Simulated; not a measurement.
## What a trial cell of Mg₂BeS₅ relaxes into

Theory: DFT PBE, scalar-relativistic, plane waves, PAW. Cutoff 420 eV, Gaussian smearing, Γ-centred meshes. Cell and atoms relax first on a coarse mesh, the cell is then made exact in the group found at 0.06 to 0.08 Å, and last on a converged mesh; the steps can't lower the symmetry of their start. No spin polarisation.

The guess for Mg₂BeS₅ was proposed by analogy with related compounds (P3m1, No. 156). Its size is a guess.

```xyz
8
Lattice="3.7000 0.0000 0.0000 -1.8500 3.2043 0.0000 0.0000 0.0000 12.8000" Properties=species:S:1:pos:R:3 pbc="T T T"
Mg    0.0000    0.0000    1.4976
Mg    0.0000    2.1362    6.5792
Be    0.0000    0.0000   12.2624
S     0.0000    0.0000    8.0768
S     0.0000    0.0000   10.1632
S     0.0000    2.1362    0.0000
S     1.8500    1.0681    2.9952
S     1.8500    1.0681    5.0816
```

Formation energies are uncorrected and refer to the elements' standard structures at the same level.

Task: Where does the relaxation end?

Result: The symmetry stays P3m1 (No. 156). The volume per atom grows by 3.8 %, from 19.0 to 19.7 Å³. The shortest distance goes from 2.04 Å (Mg–Be) to 1.90 Å (Be–S). Conventional cell: a = 3.817 Å, c = 12.484 Å. Mg on its first site is surrounded by 3 S at 2.48 Å, 1 Be at 2.75 Å and 3 S at 2.87 Å; Mg on its second site is surrounded by 6 S at 2.52–2.57 Å; Be is surrounded by 1 S at 1.90 Å, 3 S at 2.39 Å and 1 Mg at 2.75 Å; S on its first site is surrounded by 1 S at 2.03 Å and 3 Mg at 2.52 Å; around S on its second site lie 1 Be at 1.90 Å and 1 S at 2.03 Å; 3 more sites not described.

```
Mg Be S
1.0
     3.81746    0.00000    0.00000
    -1.90873    3.30602    0.00000
     0.00000    0.00000   12.48365
Mg Be S
2 1 5
Cartesian
  0.0000 0.0000 1.8758
  0.0000 2.2040 6.4524
  0.0000 0.0000 11.6099
  0.0000 0.0000 7.6778
  0.0000 0.0000 9.7053
  0.0000 2.2040 0.0410
  1.9087 1.1020 3.0034
  1.9087 1.1020 5.1374
```

Task: How does it come out in energy, and is it a metal?

Result:

- Energy over the elements: −0.55 eV/atom
- Gap on the 12×12×4 mesh of the 8-atom cell: 0 eV (the bands meet within 0.015 eV)

The last run used Gaussian smearing of 0.10 eV. The zero gap may come from the functional, which often closes small gaps, or the cell may be a true semimetal. The reference form of S is held partly by dispersion forces, which this level lacks. Symmetry constrained the relaxation, so the result can be a saddle point. Another cell of the same search, in P1, lies 169 meV/atom lower, so this cell isn't the stable form at this level.

Timing: 3 of the runs behind this (PBE cell relaxation; inputs of 8 atoms) took 21 s to 4.9 min of wall time each, on one thread of Intel Xeon 6975P-C (Granite Rapids). Launch command: `dft run input.yaml --threads 1 --pin off --max-ram 2560MiB --backend cpu --events-out ev --progress --plain --runs-dir out`. The hosts were shared, and the program was a development build.
